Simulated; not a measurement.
The calculation used DFT PBE, scalar-relativistic, plane waves, PAW. Settings: cutoff 420 eV, Γ-centred meshes spaced at most about 0.3 Å⁻¹, and about 0.25 Å⁻¹ or finer for metals (2π included), Gaussian smearing. Collinear spin in cells that started with moments and kept them past the coarse steps, no spin elsewhere.

All energies are static (0 K, no zero-point motion).

Two relaxed structures of AlV2N3:

A. (site moments V -0.1 (×2) μB)

```
Al V N
1.0
     2.40937    1.39105    2.62941
    -2.40937    1.39105    2.62941
     0.00000   -2.78210    2.62941
Al V N
1 2 3
Direct
  0.50000 0.50000 0.50000
  0.83849 0.83849 0.83849
  0.16151 0.16151 0.16151
  0.00000 0.33200 0.66800
  0.33200 0.66800 0.00000
  0.66800 0.00000 0.33200
```

B. (no spin)

```
Al V N
1.0
     2.77453    0.00000    0.00000
    -1.38727    2.40281    0.00000
     0.00000    0.00000    7.83889
Al V N
1 2 3
Cartesian
  1.3873 0.8009 0.0000
  1.3873 0.8009 2.6074
  1.3873 0.8009 5.2315
  0.0000 1.6019 1.2832
  0.0000 1.6019 3.9194
  0.0000 1.6019 6.5557
```

Question: Which placement of the atoms is lower in energy, and by how much?

Answer: B is lower, by 173 meV/atom. The two share one framework of sites and differ in which element sits where. A has Al and V ordered on tungsten carbide sites, space group R32 (No. 155), 8.8 Å³/atom and no gap on its mesh; B has Al and V ordered on tungsten carbide sites, space group P-6m2 (No. 187), 8.7 Å³/atom and no gap. Counting N atoms around Al and V (those within 1.25 times the shortest such distance or 1.15 times the sum of covalent radii), A and B both have Al 6, V 6. Their magnetic states differ too. In A, Al has 6 N at 2.08 Å and 8 V at 2.67–2.78 Å; around V lie 6 N at 2.05–2.10 Å, 1 V at 2.55 Å, 4 Al at 2.67–2.78 Å and 3 V at 2.78 Å; N has 4 V at 2.05–2.10 Å and 2 Al at 2.08 Å. In B, around Al lie 6 N at 2.05 Å and 2 V at 2.61 Å; V has 6 N at 2.07–2.08 Å, 1 Al at 2.61 Å and 7 V at 2.62–2.77 Å; N on a site of symmetry 3m is surrounded by 3 Al at 2.05 Å and 3 V at 2.08 Å; 1 more site not described. Both come from invented guesses. A third cell relaxed alike, in P-3m1, lies 82 meV/atom below the lower of the two.

The zero gap of P-6m2 may come from the functional, which often closes small gaps, or the cell may be a true semimetal. Another magnetic order may lie lower. Trial moments died out on the coarse mesh in P-6m2; another magnetic start might hold. Cells relaxed within their symmetry can be saddle points.

Wall times with 6 atoms in the input, where recorded: PBE single point, 28 s; PBE cell relaxation (3 runs), 74 s to 14 min each. They ran on one thread of Intel Xeon at 2.5 GHz (Skylake/Cascade Lake). Launch command: `dft run input.yaml --threads 1 --pin off --max-ram 2560MiB --backend cpu --events-out ev --progress --plain --runs-dir out`. The times give a sense of scale, and aren't a controlled comparison. The hosts were shared, so the times are rough. The program was a development build.
